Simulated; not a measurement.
Structure: HfTe2 built on the CdI2 prototype, at its r2SCAN+rVV10 minimum. Space group P-3m1 (No. 164), trigonal; a = 3.974 Å, c = 6.760 Å in the conventional setting, 30.82 Å³ an atom. Hf has 6 Te at 2.88 Å; Te has 3 Hf at 2.88 Å.

```yaml
crystal:
  lattice:
    - [3.97431, 0.00000, 0.00000]
    - [-1.98715, 3.44185, 0.00000]
    - [0.00000, 0.00000, 6.76008]
  atoms:
    - { symbol: Hf, position: [0.00000, 0.00000, 0.00000] }
    - { symbol: Te, position: [0.33333, 0.66667, 0.25810] }
    - { symbol: Te, position: [0.66667, 0.33333, 0.74190] }
```

The questions ask for values computed with a PAW code on this geometry. Calculated for a static, non-magnetic cell.

Given (12×12×4 mesh): With PBE the bands overlap by 0.47 eV (counted from 1, band 29 peaks at Γ and band 30 bottoms out at L): no gap.

Question: How does the gap change from PBE to LDA (12×12×4)?

Answer: With LDA the bands overlap by 0.53 eV (counted from 1, band 29 peaks at Γ and band 30 bottoms out at L): no gap.

Question: What does PBE+SOC give for the gap (12×12×4 mesh)?

Answer: With PBE+SOC the bands overlap by 0.82 eV (counted from 1, band 58 peaks at Γ and band 59 bottoms out at L): no gap.

Question: What does r2SCAN give for the gap (12×12×4 mesh)?

Answer: r2SCAN gives no gap: the lowest nominally empty band dips 0.23 eV below the top of the last filled one (its bottom at L, the top at Γ), so the cell is a metal or semimetal at this level.

Question: Roughly how does the cost of the LDA run (12×12×4) compare with r2SCAN's (12×12×4)?

Answer: About 0.4 times as much (12 core-seconds against 30 core-seconds, on a shared machine).

Only the levels marked +SOC include spin-orbit coupling.

Set aside, since their points miss a band edge that the other levels read or their mesh is too coarse: PBE0.
